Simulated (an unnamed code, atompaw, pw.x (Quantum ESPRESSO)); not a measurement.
K (Z = 19): does the PAW (atompaw) potential hold in the solid?

potassium, PAW, made with atompaw 4.2.0.5 (LDA (PW92), scalar-relativistic). Core [Ne], reference 3s2 3p6 4s1 4p0. Waves: 3s (bound); 4s (bound); 3p (bound); 4p (bound, empty); 3d channel at 0.05 Ry; 3d channel at 1.45 Ry. Local part: ultrasoft scheme with l = 3 at 1 Ry, radius 2.60 bohr. Core correction: smooth core density matched at 2.85 bohr. Augmentation charge: sinc compensation charge, radius 2.20 bohr; PAW radius 2.90 bohr; waves and projectors: bloechl.

Crystal test: fcc K in pw.x 7.5, no spin, 9³ k-points, Fermi–Dirac smearing 0.01 Ry, cutoffs 40/400 Ry. The reference is all-electron LAPW (unnamed code) with the same functional, mesh and smearing; V0 and B0 come from Birch–Murnaghan fits to the pressures at five volumes. Errors are pseudo minus all-electron; Δ is the rms difference of the E(V) curves that follow from these fits, minima aligned, over ±6 % about the mean V0. Mesh and smearing are coarse, so the numbers serve the comparison and aren't converged zero-temperature values; the lattice is a test structure that the element need not adopt.

All-electron: a0 = 6.368 Å (V0 = 64.55 Å³/atom), B0 = 4.4 GPa.

Task: How far does the potential miss the all-electron equation of state?

Result: mean pressure error (GPa): +0.00; a0 (Å): 6.368; a0 error (%): +0.01; B0 error (%): +0.0; Δ (meV/atom): 0.0.

```json
{"V (Å³/atom)": "61.457", "P all-electron (GPa)": "0.23", "P pseudo (GPa)": "0.24"}
{"V (Å³/atom)": "63.075", "P all-electron (GPa)": "0.10", "P pseudo (GPa)": "0.11"}
{"V (Å³/atom)": "64.692", "P all-electron (GPa)": "-0.01", "P pseudo (GPa)": "-0.01"}
{"V (Å³/atom)": "66.309", "P all-electron (GPa)": "-0.11", "P pseudo (GPa)": "-0.11"}
{"V (Å³/atom)": "67.927", "P all-electron (GPa)": "-0.20", "P pseudo (GPa)": "-0.20"}
```

The run at the middle volume (35 k-points, 7 iterations) took about 25 s on one core of a shared host (Intel(R) Xeon(R) Platinum 8488C, 96 threads, 744 GiB, load 70).
